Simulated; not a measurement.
This guess for DyPdBr₃ is about to be relaxed.

```cif
data_structure
_symmetry_space_group_name_H-M 'P6/mmm'
_symmetry_Int_Tables_number 191
_cell_length_a 6.0071
_cell_length_b 6.0071
_cell_length_c 5.1994
_cell_angle_alpha 90.000
_cell_angle_beta 90.000
_cell_angle_gamma 120.000
_cell_volume 162.48
loop_
_atom_site_label
_atom_site_type_symbol
_atom_site_symmetry_multiplicity
_atom_site_Wyckoff_symbol
_atom_site_fract_x
_atom_site_fract_y
_atom_site_fract_z
_atom_site_occupancy
Dy1 Dy 1 a 0.00000 0.00000 0.00000 1
Pd1 Pd 1 b 0.00000 0.00000 0.50000 1
Br1 Br 3 g 0.50000 0.00000 0.50000 1
```

Method: DFT PBE, scalar-relativistic, plane waves, PAW, and for the lanthanide a 4f-in-core norm-conserving potential. Cutoff 630 eV, Gaussian smearing, Γ-centred meshes. Cell and atoms relax first on a coarse mesh and then on a finer one. In between, the cell is made exact in the group found at 0.06 Å. In metals the finer mesh still leaves noise of several meV/atom or more. The steps can't lower the symmetry of their start. Collinear spin is switched on along the way, since trial moments persisted in a coarse test.

A guess keeps its type if space group and coordination stay and the shape of the cell changes little (axis ratios within about 15 %, angles within 6°); the volume may change.

Q: Does this structure survive the relaxation?

A: It keeps its type. The symmetry stays P6/mmm (No. 191). The volume per atom grows by 7.1 %, from 32.5 to 34.8 Å³. The shortest distance goes from 2.60 Å (Dy–Pd) to 2.46 Å (Dy–Pd). The ratio c/a of the conventional cell changes by a factor of 0.89. Counting neighbours within 15 % of an atom's shortest distance, the start has Br 6, Dy 2, Pd 2 and the end Br 6, Dy 2, Pd 2.

The last run used collinear spin, a 6×6×8 mesh (in the run's order of axes) for its 5-atom cell and Gaussian smearing of 0.10 eV. Symmetry constrained the relaxation, so the result can be a saddle point. Another cell of DyPdBr3 relaxed alike but without spin, in P4/mmm, lies 1.10 eV/atom lower, so this cell isn't the stable form at this level.

The lanthanide is trivalent by construction, without f bands, f moments or other valences.

Wall times with 5 atoms in the input, where recorded: PBE single point (3 runs), 6 to 22 s each; PBE cell relaxation (3 runs), 29 s to 4.6 min each. They ran on one thread of Arm Neoverse V2. Launch command: `dft run input.yaml --threads 1 --pin off --max-ram 2560MiB --backend cpu --events-out ev --progress --plain --runs-dir out`. The times give a sense of scale, and aren't a controlled comparison. The hosts were shared, so the times are rough. The program was a development build.
